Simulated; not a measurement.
# BeO: the cost of one run

Method: DFT PBEsol, scalar-relativistic.

**1. Starting point**

The cell holds 4 atoms (Be2O2): a = 2.694 Å, b = 2.694 Å, c = 4.376 Å, α = 90.00°, β = 90.00°, γ = 120.00°.

Structure file:

```
Be O
1.0
     2.69428    0.00000    0.00000
    -1.34714    2.33331    0.00000
     0.00000    0.00000    4.37602
Be O
2 2
Direct
  0.33333 0.66667 0.00016
  0.66667 0.33333 0.50016
  0.33333 0.66667 0.37734
  0.66667 0.33333 0.87734
```

Structure from a Materials Project entry, not relaxed further.

**2. PAW on the default files**

File input.yaml:

```yaml
crystal:
  lattice:
    - [2.6942767113, 0.0, 0.0]
    - [-1.3471383556, 2.3333120768, 0.0]
    - [0.0, 0.0, 4.37601889]
  atoms:
    - { symbol: Be, position: [0.3333333333, 0.6666666667, 0.00016017] }
    - { symbol: Be, position: [0.6666666667, 0.3333333333, 0.50016017] }
    - { symbol: O, position: [0.3333333333, 0.6666666667, 0.37733983] }
    - { symbol: O, position: [0.6666666667, 0.3333333333, 0.87733983] }
kpoints:
  mp_grid: { grid: [9, 9, 5] }
scf:
  occupations: { method: fermi_dirac, width: 0.02 }
hamiltonian:
  xc: pbesol
  pseudopotentials: { kind: paw }
output:
  forces: true
neb:
  images: 3
  f_tol: 0.05
  max_iterations: 40
  relax_end_points: true
  final_atoms:
    - { symbol: Be, position: [0.3333333333, 0.6666666667, -0.12266017] }
    - { symbol: Be, position: [0.6666666667, 0.3333333333, 0.37733983] }
    - { symbol: O, position: [0.3333333333, 0.6666666667, 0.50016017] }
    - { symbol: O, position: [0.6666666667, 0.3333333333, 1.00016017] }
```

On the command line:

```console
dft run input.yaml --threads 4 --pin off --max-ram 8192MiB --backend cpu --events-out ev --progress --plain --runs-dir out
```

**Question.** How long does this run take on 4 threads of Arm Neoverse V1, shared host, and how much memory does it need?

About 97 s, with a peak of 0.69 GiB.
